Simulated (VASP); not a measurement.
Write the native input for VASP 6.6.1 that does the following.

| Property | Result |
| --- | --- |
| Task | work function |
| Functional | PBE |
| Potentials or basis | VASP PAW PBE potentials, release 64 (S, Ta_pv) |
| Cutoff | 520 eV |
| k mesh | 12 × 12 × 1 |
| Occupations | gaussian, width 0.08 eV |
| Spin | non-collinear spin, zero start, spin-orbit coupling |
| Starting moments | [[0.0, 0.0, 0.0], [0.0, 0.0, 0.0], [0.0, 0.0, 0.0]] μB |
| Dipole correction | yes |
| Further INCAR settings | ALGO = Normal; EDIFF = 1e-06 |

The structure of TaS2 lies in POSCAR:

```
TaS2                                    
1.0
    3.3164777076      0.0000000000      0.0000000000
   -1.6582388538      2.8721539453      0.0000000000
    0.0000000000      0.0000000000     19.1200000000
  S               Ta            
     2     1
Direct
     0.6666669999999968    0.3333330000000032    0.4181367576965141
     0.6666669999999968    0.3333330000000032    0.5818632423034857
     0.3333330000000032    0.6666669999999968    0.5000000000000000
```

The cell was built by a generator and needn't be a form met in nature.

These files were run (other wordings do the same):

INCAR

```
SYSTEM = TaS2
PREC = Accurate
ENCUT = 520
EDIFF = 1E-6
ISMEAR = 0
SIGMA = 0.08
LREAL = .False.
LASPH = .True.
NELM = 100
ALGO = Normal
ISIF = 2
LWAVE = .False.
LCHARG = .True.
LNONCOLLINEAR = .True.
MAGMOM = 0 0 0 0 0 0 0 0 0
LORBIT = 11
LSORBIT = .True.
GGA_COMPAT = .False.
LMAXMIX = 4
LDIPOL = .True.
IDIPOL = 3
DIPOL = 0.5 0.5 0.500
GGA = PE
LVHAR = .True.
LVACPOTAV = .True.
KPAR = 4
```

KPOINTS

```
Automatic mesh
0
Gamma
  12 12 1
  0 0 0
```

Potentials or basis: VASP PAW PBE potentials, release 64 (S, Ta_pv).

The run is started by

```console
$ cat potpaw_PBE.64/S/POTCAR potpaw_PBE.64/Ta_pv/POTCAR > POTCAR
$ mpirun -np 4 vasp_ncl > vasp.out
```

It gave:

- Largest force: 0.101 eV/Å
- Net moment: 0.00 μB per cell
- Valence electrons inside the program's atomic spheres: S 3.74; Ta 8.82
- Work function of the upper face: 5.88 eV
- Work function of the lower face: 5.88 eV

Run time: 2.3 min on 4 MPI ranks on Intel(R) Xeon(R) 6975P-C (Granite Rapids), on a shared host, peak memory 0.97 GiB a rank.
